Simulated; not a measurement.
BeTe (zincblende), relaxed with r2SCAN, was run under altered settings. All numbers are computed, without spin polarisation but where a row says otherwise.

```xyz
2
Lattice="0.0000 2.8286 2.8286 2.8286 0.0000 2.8286 2.8286 2.8286 0.0000" Properties=species:S:1:pos:R:3 pbc="T T T"
Be    0.0000    0.0000    0.0000
Te    1.4143    1.4143    1.4143
```

The base run's other keys:
```yaml
kpoints:
  mp_grid: { grid: [6, 6, 6] }
hamiltonian:
  xc: pbe
scf:
  occupations: { method: fixed }
  n_extra_bands: 4
```

It takes 6 iterations with 893 plane waves at 420 eV and 16 k points, and leaves a mean stress of +0.24 GPa. The gap over this mesh is 2.019 eV. It ran on 4 threads of Arm Neoverse V1, on a shared host.

Outcomes, with energy and stress as changes against the base:
```
                                               setting            outcome  ΔF (meV/atom)  Δ mean stress (GPa)  gap on the mesh (eV)  iterations  wall time
                                    basis.ecutwfc: 750          converged           -0.6                 0.00                 2.019           7      0.8 s
                     scf.mixing.preconditioner: kerker          converged            0.0                 0.00                 2.019           6     0.46 s
                                    scf.mixing.ndim: 1          converged            0.0                 0.00                 2.019          12     0.58 s
                                hamiltonian.xc: pbesol          converged              –                -1.80                 1.902           6     0.53 s
                      scf.occupations: fermi_dirac 0.5          converged          -16.5                +0.05                 2.024           6     0.57 s
                                    basis.ecutwfc: 300  converged, warned            +34                +0.03                 2.019           6     0.36 s
                            scf.occupations: cold 0.05          converged            0.0                 0.00                 2.019           7     0.49 s
                                   hamiltonian.xc: lda          converged              –                -3.34                 1.916           6     0.49 s
                             scf.occupations: cold 0.2          converged            0.0                 0.00                 2.019           7     0.49 s
                scf.occupations: methfessel_paxton 0.2          converged            0.0                 0.00                 2.019           7     0.49 s
hamiltonian.pseudopotentials: nc (cutoff then 1800 eV)          converged              –                +0.05                 2.016           7      2.1 s
                                         accuracy: low          converged            0.0                 0.00                 2.019           6     0.47 s
                       kpoints.mp_grid.grid: [1, 1, 8]  converged, warned          +3546               +26.85                 2.928           7     0.33 s
```
A dash marks a value that wasn't obtained or can't be compared. Stress is positive in compression. Its mean hides that meshes of lower symmetry stress the axes unequally. The base took 0.61 s.

- hamiltonian.xc: pbesol. The mean stress moves by -1.80 GPa and the gap on the mesh by -0.117 eV (to 1.902). It's another functional on the same cell, so totals aren't comparable.
- basis.ecutwfc: 300. 531 plane waves in place of 893. The free energy moves by +34 meV an atom, the mean stress by +0.03 GPa and the gap on the mesh by 0.000 eV (to 2.019). The basis is too small: these are errors of the cutoff. Warned: cutoff below recommended.
- hamiltonian.xc: lda. The mean stress moves by -3.34 GPa and the gap on the mesh by -0.103 eV (to 1.916). It's another functional on the same cell, so totals aren't comparable.
- kpoints.mp_grid.grid: [1, 1, 8]. The free energy moves by +3546 meV an atom, the mean stress by +26.85 GPa and the gap on the mesh by +0.909 eV (to 2.928). The mesh breaks the crystal's symmetry, so the stress, and any force that symmetry no longer fixes, lose it too. The gap changes mostly because other points are sampled; a mesh that misses a band edge overestimates it. The mesh is too coarse. Warned: symmetry narrowed by mesh.

Within 1 meV an atom, 0.1 GPa and 0.005 eV of the base stay: basis.ecutwfc: 750; scf.mixing.preconditioner: kerker; scf.mixing.ndim: 1; scf.occupations: cold 0.05; scf.occupations: cold 0.2; scf.occupations: methfessel_paxton 0.2; accuracy: low.

No spin-orbit coupling is included; it can move band edges with weight on the heavy atoms by tenths of an eV.
